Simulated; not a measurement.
All cells: G0W0@PBE, full frequency by contour deformation, all-electron datasets in plane waves (scalar-relativistic, Gaussian nuclei); response cutoff 200 eV, empty bands to 200 eV, primitive cells on a 4×4×4 mesh, no spin-orbit coupling. Band edges are those of the mesh. The mesh is coarse, the sums aren't at the basis limit and many cells are compressed or hypothetical, so the values aren't those of the ambient crystals.

Task: Order these cells by the renormalisation factor Z of the valence edge, smallest first.
A.
```
Mg O
1.0
     0.00000    2.03133    2.03133
     2.03133    0.00000    2.03133
     2.03133    2.03133    0.00000
Mg O
1 1
Cartesian
  0.0000 0.0000 0.0000
  2.0313 2.0313 2.0313
```
B.
```
Bi F
1.0
     0.00000    2.93000    2.93000
     2.93000    0.00000    2.93000
     2.93000    2.93000    0.00000
Bi F
1 3
Direct
  0.00000 0.00000 0.00000
  0.25000 0.25000 0.25000
  0.50000 0.50000 0.50000
  0.75000 0.75000 0.75000
```
C.
```cif
data_structure
_symmetry_space_group_name_H-M 'P 1'
_symmetry_Int_Tables_number 1
_cell_length_a 3.4295
_cell_length_b 3.4295
_cell_length_c 3.4295
_cell_angle_alpha 60.000
_cell_angle_beta 60.000
_cell_angle_gamma 60.000
_cell_volume 28.52
loop_
_atom_site_label
_atom_site_type_symbol
_atom_site_fract_x
_atom_site_fract_y
_atom_site_fract_z
_atom_site_occupancy
Os1 Os 0.00000 0.00000 0.00000 1
O1 O 0.25000 0.25000 0.25000 1
O2 O 0.75000 0.75000 0.75000 1
```

Result: B (0.70), C (0.73), A (0.80).

Model cells at fixed atoms, which needn't be the relaxed known crystals. OsO2: open d or f shells are treated without spin polarisation, so the state needn't be the lowest.
